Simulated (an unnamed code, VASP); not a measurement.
# Two plane-wave programs on WS2

```
S W
1.0
     3.18137    0.00000    0.00000
    -1.59068    2.75515    0.00000
     0.00000    0.00000   30.08000
S W
2 1
Direct
  0.66667 0.33333 0.23307
  0.66667 0.33333 0.33675
  0.33333 0.66667 0.28491
```

Alike in both runs: functional r2SCAN; k mesh 12 × 12 × 1; occupations gaussian, width 0.03 eV; no spin polarisation.

The unnamed code relaxed the structure, and its values are those at the end. VASP's run is a single point on that final structure, the one shown.

|  | VASP | unnamed code |
| --- | --- | --- |
| version | VASP 6.6.1 | unnamed code |
| potentials or method | VASP PAW PBE potentials, release 64 (S, W_sv) | scalar-relativistic, plane waves, PAW |
| plane-wave cutoff (eV) | 520 | 500 |
| valence electrons in the cell | 26 | 26 |

VASP gave:

| Item | Value |
| --- | --- |
| gap on the k mesh at the Fermi level (eV) | 1.91 |
| least direct gap on the mesh (eV) | 1.93 |
| rms of the force components (eV/Å) | 0.007 |

What did the unnamed code give for the same quantities?

gap on the k mesh at the Fermi level (eV): 1.90; least direct gap on the mesh (eV): 1.92; rms of the force components (eV/Å): 0.000.

The unnamed code warned: «slab_cell_height_set».

Caveats: the PAW data sets were made with another functional, which shifts forces and pressure a little (VASP); spin-orbit coupling is left out, which moves the levels of the heavy elements. r2SCAN opens gaps a little over a GGA but as a rule still falls short of measured ones.

How long it took:

|  | unnamed code | VASP |
| --- | --- | --- |
| wall time | 32 s | not given |
| run on | 4 threads | 1 core |
| processor | Intel Xeon Platinum 8488C (Sapphire Rapids) | Intel Xeon Platinum 8488C (Sapphire Rapids) |
| launch command | `dft run input.yaml --threads 4 --pin off --max-ram 11264MiB --backend cpu --events-out ev --progress --plain --runs-dir out` | `mpirun -np 1 vasp_std > vasp.out` |

Each time is that of a single run on a shared host, so it is rough. The unnamed code's time covers its whole relaxation, of 5 steps. The unnamed code was a development build. These times show the scale of the cost.
